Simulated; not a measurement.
Hf4Si, before and after

Recipe of this trial structure of Hf4Si: species swapped into a database cell of MoPd4 (R-3m, No. 166), with Si on the Mo sites and Hf on the Pd sites. Lengths were set from tabulated atomic sizes, so they are only a guess.

start.cif

```cif
data_structure
_symmetry_space_group_name_H-M 'R-3m:H'
_symmetry_Int_Tables_number 166
_cell_length_a 2.9807
_cell_length_b 2.9807
_cell_length_c 36.5288
_cell_angle_alpha 90.000
_cell_angle_beta 90.000
_cell_angle_gamma 120.000
_cell_volume 281.06
loop_
_atom_site_label
_atom_site_type_symbol
_atom_site_symmetry_multiplicity
_atom_site_Wyckoff_symbol
_atom_site_fract_x
_atom_site_fract_y
_atom_site_fract_z
_atom_site_occupancy
Hf1 Hf 6 c 0.33333 0.66667 0.06489 1
Hf2 Hf 6 c 0.66667 0.33333 0.13293 1
Si1 Si 3 a 0.00000 0.00000 0.00000 1
```

All numbers below come from DFT PBE, scalar-relativistic, plane waves, PAW. Cutoff 420 eV, Gaussian smearing, Γ-centred meshes. Cell and atoms relax first on a coarse mesh, the cell is then made exact in the group found at 0.06 to 0.08 Å, and last on a converged mesh; the steps can't lower the symmetry of their start. No spin polarisation.

end.cif

```cif
data_structure
_symmetry_space_group_name_H-M 'R-3m:H'
_symmetry_Int_Tables_number 166
_cell_length_a 3.1943
_cell_length_b 3.1943
_cell_length_c 35.7599
_cell_angle_alpha 90.000
_cell_angle_beta 90.000
_cell_angle_gamma 120.000
_cell_volume 316.00
loop_
_atom_site_label
_atom_site_type_symbol
_atom_site_symmetry_multiplicity
_atom_site_Wyckoff_symbol
_atom_site_fract_x
_atom_site_fract_y
_atom_site_fract_z
_atom_site_occupancy
Hf1 Hf 6 c 0.66667 0.33333 0.72671 1
Hf2 Hf 6 c 0.00000 0.00000 0.79613 1
Si1 Si 3 a 0.00000 0.00000 0.00000 1
```

The symmetry stays R-3m (No. 166). The volume per atom grows by 12.4 %, from 18.7 to 21.1 Å³. The shortest distance goes from 2.93 Å (Hf–Si) to 2.83 Å (Hf–Si).

```json
{
  "Volume per atom": "21.07 Å³",
  "Density": "11.70 g/cm³",
  "Energy over the elements": "−0.07 eV/atom",
  "Gap on the 12×12×12 mesh of the 5-atom cell": "0 eV (a metal)"
}
```

The zero of energy is the elements' standard structures at the same level; no fitted shifts are applied.

The last run used Gaussian smearing of 0.10 eV. Spin–orbit coupling, which can matter for Hf, is left out. Symmetry constrained the relaxation, so the result can be a saddle point. Another cell of the same search, in P4/nbm, lies 155 meV/atom lower, so this cell isn't the stable form at this level.

Run times: 3 of the runs behind this (PBE cell relaxation; inputs of 5 to 10 atoms) took 21 s to 1.7 min of wall time each, on one thread of AMD EPYC 9R45 (Zen 5). Launch command: `dft run input.yaml --threads 1 --pin off --max-ram 2560MiB --backend cpu --events-out ev --progress --plain --runs-dir out`. The hosts were shared with other jobs. The program was a development build.
